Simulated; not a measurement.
All numbers below come from an electronic-structure code, DFT PBE, scalar-relativistic, plane waves, PAW. Cutoff 420 eV, Γ-centred meshes of about 0.25 Å⁻¹ or finer for metals and 0.3 Å⁻¹ for insulators (2π included), Gaussian smearing. These runs have no spin polarisation.

These are static total energies at zero pressure.

Two forms of K2AlRu4 were relaxed alike.

A.

```
CELL_PARAMETERS angstrom
4.56751 0.00000 0.00000
0.00000 4.56751 0.00000
0.00000 0.00000 7.59677
ATOMIC_POSITIONS crystal
K 0.50000 0.00000 0.26365
K 0.00000 0.50000 0.26365
Al 0.50000 0.50000 0.92605
Ru 0.50000 0.00000 0.72601
Ru 0.00000 0.50000 0.72601
Ru 0.50000 0.50000 0.60449
Ru 0.00000 0.00000 0.85671
```

B.

```
CELL_PARAMETERS angstrom
4.46787 0.00000 0.00000
-2.23394 3.86929 0.00000
0.00000 0.00000 8.46590
ATOMIC_POSITIONS crystal
K 0.33333 0.66667 0.50000
K 0.66667 0.33333 0.50000
Al 0.00000 0.00000 0.00000
Ru 0.33333 0.66667 0.13957
Ru 0.66667 0.33333 0.13957
Ru 0.66667 0.33333 0.86043
Ru 0.33333 0.66667 0.86043
```

**Question.** Which would you expect to be lower, and how large is the difference?

**Answer.** A is lower, by 92 meV/atom. A has space group P4mm (No. 99), 22.6 Å³/atom and no gap on its mesh; B has space group P6/mmm (No. 191), 20.9 Å³/atom and no gap. Counting all near atoms (those within 1.25 times the shortest distance at each site; a plus sign parts nearer from farther groups; a slash parts the counts of unlike sites), A has K 11, Al 1+4, Ru 4/5/4+2 and B has K 3+2, Al 12, Ru 7. The lower one is the more open, so pressure narrows the difference. Even the lower one lies +0.62 eV/atom against the reference forms of the elements (uncorrected), so neither is stable at this level. In A, around K lie 4 K at 3.23 Å, 2 Al at 3.43 Å, 3 Ru at 3.45–3.51 Å, 2 Ru at 3.84 Å and 1 Ru at 4.08 Å; Al is surrounded by 1 Ru at 2.44 Å, 4 Ru at 2.74 Å, 4 Ru at 3.27 Å and 4 K at 3.43 Å; Ru on a site of symmetry 2mm has 4 Ru at 2.46–2.49 Å, 2 Al at 2.74 Å, 4 Ru at 3.23 Å, 1 K at 3.51 Å and 1 K at 4.08 Å; 2 more sites not described. In B, K has 3 K at 2.58 Å and 2 Ru at 3.05 Å; around Al lie 12 Ru at 2.84 Å; Ru is surrounded by 1 Ru at 2.36 Å, 3 Ru at 2.58 Å, 3 Al at 2.84 Å and 1 K at 3.05 Å. Both come from trial cells of a structure search.

Trial moments fell under 0.15 μB along the way in P4mm and P6/mmm; another start might hold them. A has imaginary phonons (to 100i cm⁻¹), so it is a saddle point at this level. Other cells relaxed within their symmetry can be saddle points.

Wall-clock times, where recorded: PBE single point (2 runs, 7 atoms), 43 to 93 s each on one thread; PBE cell relaxation (2 runs, 7 atoms), 2.6 to 3 min each on one thread; PBE phonon run, 21 min on 3 threads. They ran on Arm Neoverse V1. Launch command of the longest: `dft run input.yaml --threads 3 --pin off --max-ram 7680MiB --backend cpu --events-out ev --progress --plain --runs-dir out`. This isn't a like-for-like benchmark. The hosts were shared, so the times are rough. The program was a development build.
